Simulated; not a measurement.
Level of theory: DFT PBE, scalar-relativistic, plane waves, PAW. All cells share a 420 eV cutoff and Γ-centred k meshes spaced at most about 0.3 Å⁻¹ (about 0.25 or finer for metals, 2π included). No spin polarisation.

These are static total energies at zero pressure.

Two relaxed structures of Bi5O2:

A. Space group I4/mmm (No. 139), tetragonal, a = 3.513 Å, c = 27.255 Å. Bi on a site of symmetry 4mm has 1 O at 3.42 Å and 12 Bi at 3.51–3.72 Å; around Bi on a second site of symmetry 4mm lie 1 O at 2.30 Å, 4 O at 2.57 Å and 12 Bi at 3.51–3.86 Å; Bi on a site of symmetry 4/mmm has 12 Bi at 3.51–3.57 Å; around O lie 1 Bi at 2.30 Å, 4 Bi at 2.57 Å, 4 O at 2.98 Å and 1 Bi at 3.42 Å.

B. Space group I4/m (No. 87), tetragonal, a = 7.887 Å, c = 5.673 Å. Bi on a site of symmetry m has 2 O at 2.37 Å and 12 Bi at 3.45–3.90 Å; Bi on a site of symmetry 4/m has 4 Bi at 3.45 Å and 8 Bi at 3.75 Å; O has 4 Bi at 2.37 Å and 2 O at 2.84 Å.

Problem. Which is lower in energy, and by how much?

Solution. They are level within the accuracy (under 1 meV/atom apart). A has space group I4/mmm (No. 139), 24.0 Å³/atom and no gap on its mesh; B has space group I4/m (No. 87), 25.2 Å³/atom and no gap. Counting Bi atoms around O (those within 1.25 times the shortest such distance or 1.15 times the sum of covalent radii; a plus sign parts nearer from farther groups), A has O 1+4 and B has O 4. Both come from invented guesses. The lowest form computed isn't among them: it has space group I4/mmm (No. 139), 25.2 Å³/atom and lies 63 meV/atom below the best shown.

For metals, differences of a few meV/atom aren't resolved. These runs have no spin–orbit coupling, which can matter for Bi. In I4/mmm, I4/m an odd number of electrons in the primitive cell allows no gap without spin; a larger cell or a magnetic state could open one. Cells relaxed within their symmetry can be saddle points. Some types were kept out of the candidates beforehand, so the set may lack a known form.
